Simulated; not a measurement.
# Ga: properties of a relaxed candidate, part 2 of 2

The task, for Ga: compute bands, density of states and charges, see how the gap depends on the functional and measure the bulk modulus from energies at several volumes.

DFT PBE, scalar-relativistic, plane waves, PAW. Earlier steps stand in the parts before.

## 8. Volume × 1.03

Contents of input.yaml:

```yaml
crystal:
  lattice:
    - [2.7430283397, 0.0, 0.0]
    - [0.0, 2.7430283397, 0.0]
    - [0.0, 0.0, 2.7440893672]
  atoms:
    - { symbol: Ga, position: [0.0, 0.0, 0.0] }
basis:
  ecutwfc: 420
kpoints:
  mp_grid: { grid: [20, 20, 20] }
hamiltonian:
  xc: pbe
scf:
  occupations: { method: gaussian, width: 0.1 }
output:
  forces: true
  stress: true
  eigenvalues: true
relax:
  adjacent_minimum: "off"
  f_tol: 0.01
  max_steps: 30
  cell: { stress_tol: 0.1, fix: [volume] }
```

Started as:

```
$ dft run input.yaml --threads 1 --pin off --max-ram 2048MiB --backend cpu --events-out ev --progress --plain --runs-dir out
```

Log, cut to the lines that bear on the results:

```text
Warning: RAYON_NUM_THREADS=1 ignored (pool sized by the plan → 1); use --threads N
[...]
Pseudopotentials: kind: paw
Pseudopotential: Ga, paw, valence charge 13, recommended cutoff 420 eV (normal), Ga.paw
Functional definition: PBE
[...]
Crystal: 1 atoms, lattice volume = 20.647 Å³
Basis set: ecut = 420 eV, 437 PW (Γ), exchange–correlation on 40×40×40 points (8 copies of the dense FFT grid, shifted against one another)
[...]
  k-point 0: bands = ["-6.7238", "-6.7234", "-6.2438", "-6.2438", "-6.2435", "-2.0376", "17.0689", "17.0839", "17.0839", "19.9396", "19.9480"]
[...]
--- Relaxed structure (1 steps of the walk, 1 accepted, 1 SCFs on fresh bases) ---
  F+E_penalty+E_count = -3782.93662378 eV   max|allowed force component| = 0.000e0 eV/Å   (the final SCF, on the basis selected at the relaxed cell)
  cell:  # Å, volume = 20.6471 Å³
    - [2.7430283397, 0.0, 0.0]
    - [0.0, 2.7430283397, 0.0]
    - [0.0, 0.0, 2.7440893672]
  atoms:
    - { symbol: Ga, position: [0.0, 0.0, 0.0] }
```

It took 21 s on 1 thread of Arm Neoverse V1, shared host; peak memory 0.46 GiB.

The steps of the relaxation:

| step | energy from step 1 (eV/cell) | largest force component (eV/Å) | pressure (GPa) | volume (Å³) |
| --- | --- | --- | --- | --- |
| 1 | 0.0000 | 0.0000 | -1.19 | 20.65 |
| 2 | 0.0000 | 0.0000 | -1.19 | 20.65 |

Step 1 is the start. Step 2 repeats the geometry before it on a plane-wave basis chosen anew for that cell, so its energy need not be comparable with the rows above.

|  | before | after | change |
| --- | --- | --- | --- |
| a (Å) | 2.743 | 2.743 | 0.0 % |
| b (Å) | 2.743 | 2.743 | 0.0 % |
| c (Å) | 2.744 | 2.744 | 0.0 % |
| volume (Å³/atom) | 20.65 | 20.65 | 0.0 % |
| shortest distance (Å) | 2.743 | 2.743 | 0.0 % |
| space group (0.01 Å) | Pm-3m | Pm-3m | same |

## 9. Volume × 0.94

input.yaml, as its differences from that of step 8:

```diff
@@ -2,5 +2,5 @@
   lattice:
-    - [2.7430283397, 0.0, 0.0]
-    - [0.0, 2.7430283397, 0.0]
-    - [0.0, 0.0, 2.7440893672]
+    - [2.6606873054, 0.0, 0.0]
+    - [0.0, 2.6606873054, 0.0]
+    - [0.0, 0.0, 2.6617164827]
   atoms:
```

Started as:

```
$ dft run input.yaml --threads 1 --pin off --max-ram 2048MiB --backend cpu --events-out ev --progress --plain --runs-dir out
```

Log, cut to the lines that bear on the results:

```text
[...]
relax step   2: F+E_penalty+E_count = -3782.92706132 eV  Δ(F+E_penalty+E_count) = -6.048e-11 eV  max|allowed force component| = 0.000e0 eV/Å  Δτ_max = 0.0000 Å  P = +3.397 GPa  Ω = 18.843 Å³  fix = [volume]  reactions: volume +3.397 GPa  stress off target by 3.75e-2 GPa on what of the [...]
SCF converged after 3 iterations
Free energy (F): -3782.927061 eV
[...]
E sigma→0 (E₀):  -3782.926062 eV
[...]
--- Relaxed structure (1 steps of the walk, 1 accepted, 1 SCFs on fresh bases) ---
  F+E_penalty+E_count = -3782.92706132 eV   max|allowed force component| = 0.000e0 eV/Å   (the final SCF, on the basis selected at the relaxed cell)
  cell:  # Å, volume = 18.8430 Å³
    - [2.6606873054, 0.0, 0.0]
    - [0.0, 2.6606873054, 0.0]
    - [0.0, 0.0, 2.6617164827]
  atoms:
    - { symbol: Ga, position: [0.0, 0.0, 0.0] }
```

Run time: 21 s. Hardware: 1 thread of Arm Neoverse V1, shared host; peak memory 0.44 GiB.

## 10. A run with other settings

Contents of input.yaml:

```yaml
crystal:
  lattice:
    - [2.6606873054, 0.0, 0.0]
    - [0.0, 2.6606873054, 0.0]
    - [0.0, 0.0, 2.6617164827]
  atoms:
    - { symbol: Ga, position: [0.0, 0.0, 0.0] }
basis:
  ecutwfc: 420
kpoints:
  mp_grid: { grid: [0, 20, 20] }
hamiltonian:
  xc: pbe
scf:
  occupations: { method: gaussian, width: 0.1 }
  max_iter: 75
output:
  forces: true
  eigenvalues: true
  stress: true
```

Started as:

```
$ dft run input.yaml --threads 1 --pin off --max-ram 2048MiB --backend cpu --events-out ev --progress --plain --runs-dir out
```

Log:

```text
Error: invalid value for `kpoints.mp_grid.grid`: each dimension must be in 1..=255
```

Wall time 0.05 s (1 thread of Arm Neoverse V1, shared host); peak memory 0.067 GiB.

## 11. What went wrong

Nothing was computed: the input was turned down at the start. The line that matters: «invalid value for `kpoints.mp_grid.grid`: each dimension must be in 1..=255»

Look at the input: kpoints.mp_grid.grid is [0, 20, 20]. The mesh can't be built from what was typed.

What to do: set kpoints.mp_grid.grid to [20, 20, 20].

## 12. Volume × 1.06

input.yaml, as its differences from that of step 9:

```diff
@@ -2,5 +2,5 @@
   lattice:
-    - [2.6606873054, 0.0, 0.0]
-    - [0.0, 2.6606873054, 0.0]
-    - [0.0, 0.0, 2.6617164827]
+    - [2.7694052303, 0.0, 0.0]
+    - [0.0, 2.7694052303, 0.0]
+    - [0.0, 0.0, 2.7704764606]
   atoms:
```

Started as:

```
$ dft run input.yaml --threads 1 --pin off --max-ram 2048MiB --backend cpu --events-out ev --progress --plain --runs-dir out
```

Log, cut to the lines that bear on the results:

```text
[...]
relax step   2: F+E_penalty+E_count = -3782.93012744 eV  Δ(F+E_penalty+E_count) = -3.838e-9 eV  max|allowed force component| = 0.000e0 eV/Å  Δτ_max = 0.0000 Å  P = -2.255 GPa  Ω = 21.248 Å³  fix = [volume]  reactions: volume -2.255 GPa  stress off target by 1.41e-2 GPa on what of the cell [...]
SCF converged after 3 iterations
Free energy (F): -3782.930127 eV
[...]
E sigma→0 (E₀):  -3782.928648 eV
[...]
--- Relaxed structure (1 steps of the walk, 1 accepted, 1 SCFs on fresh bases) ---
  F+E_penalty+E_count = -3782.93012744 eV   max|allowed force component| = 0.000e0 eV/Å   (the final SCF, on the basis selected at the relaxed cell)
  cell:  # Å, volume = 21.2485 Å³
    - [2.7694052303, 0.0, 0.0]
    - [0.0, 2.7694052303, 0.0]
    - [0.0, 0.0, 2.7704764606]
  atoms:
    - { symbol: Ga, position: [0.0, 0.0, 0.0] }
```

It took 21 s on 1 thread of Arm Neoverse V1, shared host; peak memory 0.46 GiB.

## 13. Changing settings: ecutwfc 550 eV, basis.precision f64, occupations.method fermi_dirac, occupations.width 0.15, eigensolver.kind davidson

Contents of input.yaml:

```yaml
crystal:
  lattice:
    - [2.7694052303, 0.0, 0.0]
    - [0.0, 2.7694052303, 0.0]
    - [0.0, 0.0, 2.7704764606]
  atoms:
    - { symbol: Ga, position: [0.0, 0.0, 0.0] }
basis:
  ecutwfc: "550 eV"
  precision: f64
kpoints:
  mp_grid: { grid: [20, 20, 20] }
hamiltonian:
  xc: pbe
scf:
  occupations: { method: fermi_dirac, width: 0.15 }
  eigensolver: { kind: davidson }
output:
  forces: true
  eigenvalues: true
  stress: true
```

Started as:

```
$ dft run input.yaml --threads 1 --pin off --max-ram 2048MiB --backend cpu --events-out ev --progress --plain --runs-dir out
```

Log, cut to the lines that bear on the results:

```text
Warning: RAYON_NUM_THREADS=1 ignored (pool sized by the plan → 1); use --threads N
[...]
[... 3 set-up lines as earlier in the session ...]
[...]
Crystal: 1 atoms, lattice volume = 21.248 Å³
Basis set: ecut = 550 eV, 619 PW (Γ), exchange–correlation on 48×48×48 points (8 copies of the dense FFT grid, shifted against one another)
[...]
Fermi energy:    8.003659 eV
[...]
--- Forces (eV/Å), atoms counted from 1 ---
  atom   1  Ga    -0.00000000     0.00000000     0.00000000
[...]
--- Stress (GPa, compression-positive) ---
       -2.094861       0.000000       0.000000
        0.000000      -2.094861       0.000000
        0.000000       0.000000      -2.116678
  P = ⅓ Tr σ = -2.1021 GPa (-21.021 kbar)
--- Band table (eV; the first three rows and the last of 726) ---
  k-point 0: bands = ["-7.0319", "-7.0315", "-6.5843", "-6.5843", "-6.5841", "-2.1897", "16.5407", "16.5554", "16.5554", "19.4281", "19.4363"]
[...]
```

Wall time 18 s (1 thread of Arm Neoverse V1, shared host); peak memory 0.42 GiB.

```tsv
run	ending	energy change	pressure (GPa)	gap (eV)	force (eV/Å)	cycles	time
step 12	converged	0	-2.3	0.00	0.00	-	21 s
variant	converged	-2.2 meV/atom (σ→0)	-2.1	0.00	0.00	6	18 s
```

Changing the cutoff, arithmetic precision, smearing and solver moves the energy by -2.2 meV/atom (σ→0 values). More than one kind of setting changed, and this run alone doesn't tell their shares apart.

## 14. Point at V/V0 = 0.91

input.yaml, as its differences from that of step 12:

```diff
@@ -2,5 +2,5 @@
   lattice:
-    - [2.7694052303, 0.0, 0.0]
-    - [0.0, 2.7694052303, 0.0]
-    - [0.0, 0.0, 2.7704764606]
+    - [2.632075547, 0.0, 0.0]
+    - [0.0, 2.632075547, 0.0]
+    - [0.0, 0.0, 2.633093657]
   atoms:
```

Started as:

```
$ dft run input.yaml --threads 1 --pin off --max-ram 2048MiB --backend cpu --events-out ev --progress --plain --runs-dir out
```

Log, cut to the lines that bear on the results:

```text
Warning: RAYON_NUM_THREADS=1 ignored (pool sized by the plan → 1); use --threads N
[...]
[... 3 set-up lines as earlier in the session ...]
[...]
Crystal: 1 atoms, lattice volume = 18.242 Å³
Basis set: ecut = 420 eV, 365 PW (Γ), exchange–correlation on 36×36×36 points (8 copies of the dense FFT grid, shifted against one another)
[...]
  k-point 0: bands = ["-5.3274", "-5.3267", "-4.6841", "-4.6841", "-4.6838", "-1.3236", "19.4999", "19.5165", "19.5165", "22.3021", "22.3114"]
[...]
--- Relaxed structure (1 steps of the walk, 1 accepted, 1 SCFs on fresh bases) ---
  F+E_penalty+E_count = -3782.91016088 eV   max|allowed force component| = 0.000e0 eV/Å   (the final SCF, on the basis selected at the relaxed cell)
  cell:  # Å, volume = 18.2416 Å³
    - [2.632075547, 0.0, 0.0]
    - [0.0, 2.632075547, 0.0]
    - [0.0, 0.0, 2.633093657]
  atoms:
    - { symbol: Ga, position: [0.0, 0.0, 0.0] }
```

It took 21 s on 1 thread of Arm Neoverse V1, shared host; peak memory 0.44 GiB.

The steps of the relaxation:

```
step  E - E(step 1) (eV/cell)  largest force component (eV/Å)  pressure (GPa)  volume (Å³)
   1                   0.0000                          0.0000            5.67        18.24
   2                   0.0000                          0.0000            5.67        18.24
```

Step 1 is the start. Step 2 repeats the geometry before it on a plane-wave basis chosen anew for that cell, so its energy need not be comparable with the rows above.

|  | before | after | change |
| --- | --- | --- | --- |
| a (Å) | 2.632 | 2.632 | 0.0 % |
| b (Å) | 2.632 | 2.632 | 0.0 % |
| c (Å) | 2.633 | 2.633 | 0.0 % |
| volume (Å³/atom) | 18.24 | 18.24 | 0.0 % |
| shortest distance (Å) | 2.632 | 2.632 | 0.0 % |
| space group (0.01 Å) | Pm-3m | Pm-3m | same |

## 15. The same system, input altered

Contents of input.yaml:

```yaml
crystal:
  lattice:
    - [2.632075547, 0.0, 0.0]
    - [0.0, 2.632075547, 0.0]
    - [0.0, 0.0, 2.633093657]
  atoms:
    - { symbol: Ga, position: [0.0, 0.0, 0.0] }
basis:
  ecutwfc: 420
kpoints:
  mp_grid: { grid: [20, 20, 20] }
hamiltonian:
  xc: pbe
  pseudopotentials: { kind: nc }
scf:
  occupations: { method: gaussian, width: 0.1 }
  max_iter: 75
output:
  forces: true
  eigenvalues: true
  stress: true
magnetization:
  spin_polarized: true
  spin_orbit: true
```

Started as:

```
$ dft run input.yaml --threads 1 --pin off --max-ram 2048MiB --backend cpu --events-out ev --progress --plain --runs-dir out
```

Log:

```text
Error: 2 input errors — fix all and re-run
  1. inconsistent input (magnetization.spin_orbit, magnetization.noncollinear): true requires noncollinear: true — spin–orbit coupling acts on 2-spinor wavefunctions; set both flags
  2. inconsistent input (magnetization.spin_orbit, hamiltonian.pseudopotentials.kind): true requires a fully-relativistic hamiltonian.pseudopotentials.kind (nc_fr or paw_fr), or kind: all_electron without datasets and paw, which then solves Dirac's equation on LAPW. paw_fr resolves this project's PAW files (source: dft) by j as it reads them
```

Run time: 0.03 s. Hardware: 1 thread of Arm Neoverse V1, shared host; peak memory 0.03 GiB.

## 16. Why it ended so

The program refused the input before any cycle. The line that matters: «2 input errors — fix all and re-run 1. inconsistent input (magnetization.spin_orbit, magnetization.noncollinear): true requires noncollinear: true — spin–orbit coupling acts on 2-spinor wavefunctions; set both flags»

The suspect setting: magnetization.spin_orbit is true. Spin-orbit coupling was asked of a set-up that can't carry it.

The cure: delete magnetization.spin_orbit (the default then holds).

## 17. The cell scaled to 1.10 of its volume

input.yaml, as its differences from that of step 14:

```diff
@@ -2,5 +2,5 @@
   lattice:
-    - [2.632075547, 0.0, 0.0]
-    - [0.0, 2.632075547, 0.0]
-    - [0.0, 0.0, 2.633093657]
+    - [2.8038112978, 0.0, 0.0]
+    - [0.0, 2.8038112978, 0.0]
+    - [0.0, 0.0, 2.8048958367]
   atoms:
```

Started as:

```
$ dft run input.yaml --threads 1 --pin off --max-ram 2048MiB --backend cpu --events-out ev --progress --plain --runs-dir out
```

Log, cut to the lines that bear on the results:

```text
Warning: RAYON_NUM_THREADS=1 ignored (pool sized by the plan → 1); use --threads N
[...]
[... 3 set-up lines as earlier in the session ...]
[...]
Crystal: 1 atoms, lattice volume = 22.050 Å³
Basis set: ecut = 420 eV, 437 PW (Γ), exchange–correlation on 40×40×40 points (8 copies of the dense FFT grid, shifted against one another)
[...]
  k-point 0: bands = ["-7.4166", "-7.4162", "-7.0076", "-7.0076", "-7.0073", "-2.3791", "15.8777", "15.8919", "15.8919", "18.7911", "18.7991"]
[...]
--- Relaxed structure (1 steps of the walk, 1 accepted, 1 SCFs on fresh bases) ---
  F+E_penalty+E_count = -3782.91584660 eV   max|allowed force component| = 0.000e0 eV/Å   (the final SCF, on the basis selected at the relaxed cell)
  cell:  # Å, volume = 22.0503 Å³
    - [2.8038112978, 0.0, 0.0]
    - [0.0, 2.8038112978, 0.0]
    - [0.0, 0.0, 2.8048958367]
  atoms:
    - { symbol: Ga, position: [0.0, 0.0, 0.0] }
```

Run time: 22 s. Hardware: 1 thread of Arm Neoverse V1, shared host; peak memory 0.47 GiB.

Step by step:

```
step  energy from step 1 (eV/cell)  largest force component (eV/Å)  pressure (GPa)  volume (Å³)
   1                        0.0000                          0.0000           -3.39        22.05
   2                        0.0000                          0.0000           -3.39        22.05
```

Step 1 is the start. Step 2 repeats the geometry before it on a plane-wave basis chosen anew for that cell, so its energy need not be comparable with the rows above.

|  | before | after | change |
| --- | --- | --- | --- |
| a (Å) | 2.804 | 2.804 | 0.0 % |
| b (Å) | 2.804 | 2.804 | 0.0 % |
| c (Å) | 2.805 | 2.805 | 0.0 % |
| volume (Å³/atom) | 22.05 | 22.05 | 0.0 % |
| shortest distance (Å) | 2.804 | 2.804 | 0.0 % |
| space group (0.01 Å) | Pm-3m | Pm-3m | same |

## 18. Changing settings: spin_polarized true

input.yaml, as its differences from that of step 17:

```diff
@@ -17,8 +17,5 @@
   forces: true
+  eigenvalues: true
   stress: true
-  eigenvalues: true
-relax:
-  adjacent_minimum: "off"
-  f_tol: 0.01
-  max_steps: 30
-  cell: { stress_tol: 0.1, fix: [volume] }
+magnetization:
+  spin_polarized: true
```

Started as:

```
$ dft run input.yaml --threads 1 --pin off --max-ram 2048MiB --backend cpu --events-out ev --progress --plain --runs-dir out
```

Log, cut to the lines that bear on the results:

```text
Warning: RAYON_NUM_THREADS=1 ignored (pool sized by the plan → 1); use --threads N
[...]
[... 3 set-up lines as earlier in the session ...]
[...]
Crystal: 1 atoms, lattice volume = 22.050 Å³
Basis set: ecut = 420 eV, 437 PW (Γ), exchange–correlation on 40×40×40 points (8 copies of the dense FFT grid, shifted against one another)
[...]
Fermi energy:    7.586166 eV
[...]
--- Forces (eV/Å), atoms counted from 1 ---
  atom   1  Ga    -0.00000000    -0.00000000     0.00000000
[...]
--- Stress (GPa, compression-positive) ---
       -3.387116       0.000000       0.000000
        0.000000      -3.387116       0.000000
        0.000000       0.000000      -3.400863
  P = ⅓ Tr σ = -3.3917 GPa (-33.917 kbar)
--- Band table (eV; the first three rows and the last of 1452) ---
  k-point 0 ↑: bands = ["-7.4166", "-7.4163", "-7.0077", "-7.0077", "-7.0074", "-2.3791", "15.8777", "15.8919", "15.8919", "18.7911", "18.7991"]
[...]
```

It took 18 s on 1 thread of Arm Neoverse V1, shared host; peak memory 0.54 GiB.

```tsv
run	ending	energy change	pressure (GPa)	gap (eV)	force (eV/Å)	cycles	time
step 17	converged	0	-3.4	0.00	0.00	-	22 s
variant	converged	0.0 meV/atom	-3.4	0.00	0.00	9	18 s
```

With the changed spin polarisation the energy stays within 0.5 meV/atom: no moment was seeded, so none could form, and both runs end non-magnetic.

## 19. The cell scaled to 0.88 of its volume

input.yaml, as its differences from that of step 17:

```diff
@@ -2,5 +2,5 @@
   lattice:
-    - [2.8038112978, 0.0, 0.0]
-    - [0.0, 2.8038112978, 0.0]
-    - [0.0, 0.0, 2.8048958367]
+    - [2.6028278423, 0.0, 0.0]
+    - [0.0, 2.6028278423, 0.0]
+    - [0.0, 0.0, 2.603834639]
   atoms:
```

Started as:

```
$ dft run input.yaml --threads 1 --pin off --max-ram 2048MiB --backend cpu --events-out ev --progress --plain --runs-dir out
```

Log, cut to the lines that bear on the results:

```text
[...]
relax step   2: F+E_penalty+E_count = -3782.88402289 eV  Δ(F+E_penalty+E_count) = -3.638e-8 eV  max|allowed force component| = 0.000e0 eV/Å  Δτ_max = 0.0000 Å  P = +8.335 GPa  Ω = 17.640 Å³  fix = [volume]  reactions: volume +8.335 GPa  stress off target by 4.92e-2 GPa on what of the cell [...]
SCF converged after 4 iterations
Free energy (F): -3782.884023 eV
[...]
E sigma→0 (E₀):  -3782.883095 eV
[...]
--- Relaxed structure (1 steps of the walk, 1 accepted, 1 SCFs on fresh bases) ---
  F+E_penalty+E_count = -3782.88402289 eV   max|allowed force component| = 0.000e0 eV/Å   (the final SCF, on the basis selected at the relaxed cell)
  cell:  # Å, volume = 17.6402 Å³
    - [2.6028278423, 0.0, 0.0]
    - [0.0, 2.6028278423, 0.0]
    - [0.0, 0.0, 2.603834639]
  atoms:
    - { symbol: Ga, position: [0.0, 0.0, 0.0] }
```

Run time: 20 s. Hardware: 1 thread of Arm Neoverse V1, shared host; peak memory 0.44 GiB.

## 20. Fit of the equation of state

```tsv
volume (Å³/atom)	energy above the lowest point (meV/atom)	pressure (GPa)	gap on the mesh (eV)
17.640	54.4	8.34	0.00
18.242	28.3	5.67	0.00
18.843	11.5	3.40	0.00
19.444	2.5	1.51	0.00
20.046	0.0	0.02	0.00
20.647	2.3	-1.19	0.00
21.248	8.9	-2.25	0.00
22.050	23.3	-3.39	0.00
```

## 21. Results

The summary covers parts 1 to 2.

```
                          quantity                 value
                               gap          none (metal)
         states at the Fermi level  0.48 per eV per cell
                     Bader charges            Ga +0.00 e
                      gap (r2SCAN)          none (metal)
states at the Fermi level (r2SCAN)  0.46 per eV per cell
            Bader charges (r2SCAN)            Ga +0.00 e
     equilibrium volume of the fit         20.04 Å³/atom
                      bulk modulus                46 GPa
           its pressure derivative                   5.6
```

What this shows: Bands cross the Fermi level: a metal at this level of theory. Of the projected weight within 0.25 eV of the Fermi level, the largest part is Ga 4p (86 %). All levels find a metal. At this fixed cell r2SCAN gives -2.6 GPa, so it would relax to a smaller volume. The fit puts the minimum at 20.04 Å³/atom with B = 46 GPa and B' = 5.6.
